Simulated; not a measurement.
Input

```yaml
crystal:
  lattice:
    - [0.0, 1.9327840105, 1.9327840105]
    - [1.9327840105, 0.0, 1.9327840105]
    - [1.9327840105, 1.9327840105, 0.0]
  atoms:
    - { symbol: Si, position: [0.0, 0.0, 0.0] }
hamiltonian:
  xc: pbe
  pseudopotentials:
    kind: paw
    paw:
      Si: "pseudopotentials/Si.paw"
basis:
  ecutwfc: 420
  fft_grid_basis: typed
kpoints:
  mp_grid: { grid: [23, 23, 23], shift: [0, 0, 0] }
magnetization:
  spin_polarized: false
scf:
  occupations: { method: fermi_dirac, width: 0.1 }
output:
  write_density: true
  write_potential: true
  elf: true
  volumetric_format: npy
```

Terminal output

```
Engine: dft, x86_64-unknown-linux-gnu
Pseudopotentials: kind: paw
Pseudopotential: Si, paw, valence charge 4, recommended cutoff 420 eV (normal) 
Functional definition: PBE
  parameter kappa = 0.804
  parameter beta = 0.06672455060314922
  exchange = pbe_x(kappa = kappa, mu = beta*pi^2/3)
  correlation = pbe_c(beta = beta)
Crystal: 1 atoms, lattice volume = 14.440 Å³
Basis set: ecut = 420 eV, 283 PW (Γ)
Bands: 6, of which v1, the nominal top of the filled ones, is band 2 counted from 1 (1 counted from 0)
Symmetry: 48 space group operations
Space group: Fm-3m (ITA 225), of the structure as read, at distance tolerance 2.4e-5 Å
k-points: 364 of 12167
Non-local potential: Si, projectors of the file, l = 0: 2, l = 1: 2, l = 2: 2
PAW form: soft (Blöchl's): semilocal exchange-correlation on the pseudo side does not see the compensation charge
PAW one-centre angular grid: Si, 110 points (default); XC on 64 Gauss nodes
Initial density: superposition of atomic densities (neutral atoms: chi_scale 0, normalization atom), corrected by the library's trained network
Initial wavefunctions: pseudopotential atomic-orbital guess
Functional: x = pbe(κ = 0.804, μ = 0.2195149727645171), c = pbe(β = 0.06672455060314922)
SCF iter   1: F=—  HF=-635.283656 eV  |F-HF|=—  |Δ(HF+E_count)|=         —  Δρ=1.47e-3  dr2=1.69e-4  ethr=1.77e-3  ⟨swp⟩=5.0  Hψ=20352  notcnv=0
SCF iter   2: F=—  HF=-635.283727 eV  |F-HF|=—  |Δ(HF+E_count)|=   7.16e-5  Δρ=7.35e-4  dr2=4.15e-5  ethr=4.22e-6  ⟨swp⟩=1.9  Hψ=5445  notcnv=0
SCF iter   3: F=—  HF=-635.283753 eV  |F-HF|=—  |Δ(HF+E_count)|=   2.57e-5  Δρ=6.74e-5  dr2=6.95e-7  ethr=1.04e-6  ⟨swp⟩=2.0  Hψ=2834  notcnv=0
SCF iter   4: F=—  HF=-635.283753 eV  |F-HF|=—  |Δ(HF+E_count)|=   2.69e-7  Δρ=2.79e-5  dr2=1.05e-7  ethr=1.74e-8  ⟨swp⟩=1.0  Hψ=2129  notcnv=0
iter 5 did not close the SCF: its close was put off for the readings that it lacked (scf_convergence_deferred on its scf_iter line)
SCF iter   5: F=-635.283753 eV  HF=-635.283753 eV  |F-HF|=1.07e-9  |Δ(HF+E_count)|=   3.30e-8  Δρ=4.17e-6  dr2=2.61e-9  ethr=2.63e-9  ⟨swp⟩=2.0  Hψ=2844  notcnv=0
SCF iter   6: F=-635.283753 eV  HF=-635.283753 eV  |F-HF|=7.70e-11  |Δ(HF+E_count)|=  6.57e-10  Δρ=1.11e-6  dr2=1.87e-10  ethr=6.52e-11  ⟨swp⟩=1.3  Hψ=5974  notcnv=0
SCF 1 converged in 6 iterations: F = -635.283753 eV  dr2 = 1.87e-10
SCF converged after 6 iterations
Free energy (F): -635.283753 eV
Harris-Foulkes:  -635.283753 eV  (|F-HF|=7.70e-11)
Internal energy: -635.269636 eV  (E = F + TS)
E sigma→0 (E₀):  -635.276694 eV
Entropy (-TS):   -0.014116 eV (-14.116 meV/atom)
Fermi energy:    10.773367 eV
--- Per-component energies (eV) ---
  E_band       = 20.199075
  E_kinetic    = 41.031535
  E_local      = 2.730934  (includes V_loc(G=0)·N_el)
  E_nonlocal   = 25.353510
  E_hartree    = 0.416638
  E_xc         = -56.082838
  E_vxc        = -47.908130  (∫ρ·V_xc dr)
  E_paw        = -512.086694  (= ΣΔE_a)
  E_vpaw       = -1.842071  (= ΣTr[D̂ρ^β])
  E_aug_tail   = 0.000008  (compensation charges beyond the density's cutoff)
  E_ewald      = -136.632729
  E_smearing   = -0.014116  (= −TS)
  E_closure    = 0.000000  (closes the sum)
  Σ components = -635.283753   (vs F -635.283753, Δ=0.00e0)
--- Band table (eV; the first three rows and the last of 364) ---
  k-point 0: bands = ["-3.7156", "21.9253", "21.9253", "21.9253", "22.6668", "22.6668"]
  k-point 1: bands = ["-3.6605", "20.6854", "21.5376", "21.5376", "23.1236", "23.1236"]
  k-point 2: bands = ["-3.4951", "18.9155", "20.9954", "20.9954", "23.8542", "23.8542"]
  k-point 363: bands = ["7.3463", "7.4971", "8.2850", "9.5544", "24.5216", "25.6618"]
```

Command:

```sh
dft run input.yaml --threads 1 --pin off --max-ram 3584MiB --backend cpu --events-out ev --progress --plain --runs-dir out
```

On 1 thread of Intel(R) Xeon(R) Platinum 8259CL CPU @ 2.50GHz (Skylake/Cascade Lake) (shared host) this took about 4.9 s of wall time and 4.8 s of CPU time.
